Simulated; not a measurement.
A plane-wave DFT run (scalar-relativistic PAW potentials unless the input names others): input and command.

```yaml
crystal:
  lattice:
    - [4.3383258486, 0.0, 0.0]
    - [-2.1691629243, 3.7571003948, 0.0]
    - [0.0, 0.0, 7.1355571336]
  atoms:
    - { symbol: Cd, position: [0.0, 0.0, 0.0] }
    - { symbol: Te, position: [0.3333333333, 0.6666666667, 0.25] }
    - { symbol: Cd, position: [0.0, 0.0, 0.5] }
    - { symbol: Te, position: [0.6666666667, 0.3333333333, 0.75] }
basis:
  ecutwfc: 420
kpoints:
  mp_grid: { grid: [12, 12, 6] }
hamiltonian:
  xc: pbe
scf:
  occupations: { method: gaussian, width: 0.1 }
  convergence: { dr2_threshold: 1.0e-20 }
  max_iter: 80
output:
  forces: true
  eigenvalues: true
  stress: true
```

```bash
dft run input.yaml --threads 1 --pin off --max-ram 2560MiB --backend cpu --events-out ev --progress --plain --runs-dir out
```

Abridged log:
```
Basis set: ecut = 420 eV, 2273 PW (Γ), exchange–correlation on 60×60×96 points (8 copies of the dense FFT grid, shifted against one another)
Bands: 44, of which v1, the nominal top of the filled ones, is band 36 counted from 1 (35 counted from 0)
Symmetry: 24 space group operations
k-points: 76 of 864
SCF iter   1: F=—  HF=-30469.871535 eV  |F-HF|=—  |Δ(HF+E_count)|=         —  Δρ=1.38e-3  dr2=2.98e-3  ethr=1.77e-3  ⟨swp⟩=7.3  Hψ=13250  notcnv=0  defer=36
SCF iter   2: F=—  HF=-30469.871836 eV  |F-HF|=—  |Δ(HF+E_count)|=   3.01e-4  Δρ=5.22e-4  dr2=2.77e-4  ethr=4.14e-6  ⟨swp⟩=3.2  Hψ=7298  notcnv=0  defer=41
SCF iter   3: F=—  HF=-30469.871787 eV  |F-HF|=—  |Δ(HF+E_count)|=   4.90e-5  Δρ=2.19e-4  dr2=3.85e-5  ethr=3.85e-7  ⟨swp⟩=2.2  Hψ=5783  notcnv=0  defer=41
SCF iter   4: F=—  HF=-30469.871739 eV  |F-HF|=—  |Δ(HF+E_count)|=   4.78e-5  Δρ=6.95e-5  dr2=3.91e-6  ethr=5.35e-8  ⟨swp⟩=2.0  Hψ=5851  notcnv=0  defer=41
SCF iter   5: F=—  HF=-30469.871750 eV  |F-HF|=—  |Δ(HF+E_count)|=   1.11e-5  Δρ=2.01e-5  dr2=2.93e-7  ethr=5.44e-9  ⟨swp⟩=2.0  Hψ=4370  notcnv=0  defer=41
SCF iter   6: F=—  HF=-30469.871750 eV  |F-HF|=—  |Δ(HF+E_count)|=   4.48e-8  Δρ=3.99e-6  dr2=1.14e-8  ethr=4.07e-10  ⟨swp⟩=2.5  Hψ=5401  notcnv=0  defer=41
SCF iter   7: F=—  HF=-30469.871750 eV  |F-HF|=—  |Δ(HF+E_count)|=  3.49e-10  Δρ=2.86e-7  dr2=7.42e-11  ethr=1.59e-11  ⟨swp⟩=2.0  Hψ=5559  notcnv=0  defer=41
SCF iter   8: F=—  HF=-30469.871750 eV  |F-HF|=—  |Δ(HF+E_count)|=  4.00e-11  Δρ=7.03e-8  dr2=5.46e-12  ethr=1.03e-13 (applied; sched 1.00e-12)  ⟨swp⟩=2.1  Hψ=5336  notcnv=0  defer=182
SCF iter   9: F=—  HF=-30469.871750 eV  |F-HF|=—  |Δ(HF+E_count)|=    0.00e0  Δρ=8.05e-9  dr2=4.61e-14  ethr=7.59e-15 (applied; sched 1.00e-12)  ⟨swp⟩=2.3  Hψ=5891  notcnv=0  defer=190
SCF iter  10: F=—  HF=-30469.871750 eV  |F-HF|=—  |Δ(HF+E_count)|=  3.64e-12  Δρ=1.86e-9  dr2=2.37e-15  ethr=6.41e-17 (applied; sched 1.00e-12)  ⟨swp⟩=2.1  Hψ=5399  notcnv=0  defer=190
SCF iter  11: F=—  HF=-30469.871750 eV  |F-HF|=—  |Δ(HF+E_count)|=    0.00e0  Δρ=2.03e-10  dr2=2.91e-17  ethr=3.29e-18 (applied; sched 1.00e-12)  ⟨swp⟩=2.0  Hψ=4722  notcnv=0  defer=190
SCF iter  12: F=—  HF=-30469.871750 eV  |F-HF|=—  |Δ(HF+E_count)|=  7.28e-12  Δρ=1.02e-11  dr2=8.68e-20  ethr=9.19e-19 (applied; sched 1.00e-12)  ⟨swp⟩=1.3  Hψ=3195  notcnv=0  defer=190
SCF iter  13: F=-30469.871750 eV  HF=-30469.871750 eV  |F-HF|=1.09e-11  |Δ(HF+E_count)|=  1.46e-11  Δρ=1.25e-12  dr2=1.72e-21  ethr=1.00e-12  ⟨swp⟩=6.5  Hψ=7075  notcnv=0
SCF 1 converged in 13 iterations: F = -30469.871750 eV  dr2 = 1.72e-21
SCF converged after 13 iterations
Free energy (F): -30469.871750 eV
Harris-Foulkes:  -30469.871750 eV  (|F-HF|=1.09e-11)
Internal energy: -30469.865877 eV  (E = F + TS)
E sigma→0 (E₀):  -30469.868813 eV
Entropy (-TS):   -0.005873 eV (-1.468 meV/atom)
Fermi energy:    9.746374 eV
--- Forces (eV/Å), atoms counted from 1 ---
  atom   1  Cd     0.00000000     0.00000000     0.00000000
  atom   2  Te     0.00000000     0.00000000     0.00000000
  atom   3  Cd     0.00000000     0.00000000     0.00000000
  atom   4  Te     0.00000000     0.00000000     0.00000000
--- Stress (GPa, compression-positive) ---
       -0.024775       0.000000       0.000000
        0.000000      -0.024775       0.000000
        0.000000       0.000000       0.011291
  P = ⅓ Tr σ = -0.0128 GPa (-0.128 kbar)
```

One setting here is needlessly strict: a threshold far tighter than needed (scf.convergence.dr2_threshold: not typed → 1e-20). It leaves the result as it was and can only cost iterations: the run converged in 13 SCF iterations with an energy at zero smearing within 0.01 meV/atom of the reference's, pressure -0.01 GPa, largest force 0.000 eV/Å, no gap on the mesh. A reference run on usual settings, whose relaxation ended at this geometry, converged, and the end of its own relaxation has pressure -0.01 GPa, largest force 0.000 eV/Å, no gap on the mesh.

The run took 64 s on 1 thread of Intel(R) Xeon(R) Processor @ 2.50GHz (Skylake/Cascade Lake), on a shared host, peak memory 0.56 GiB.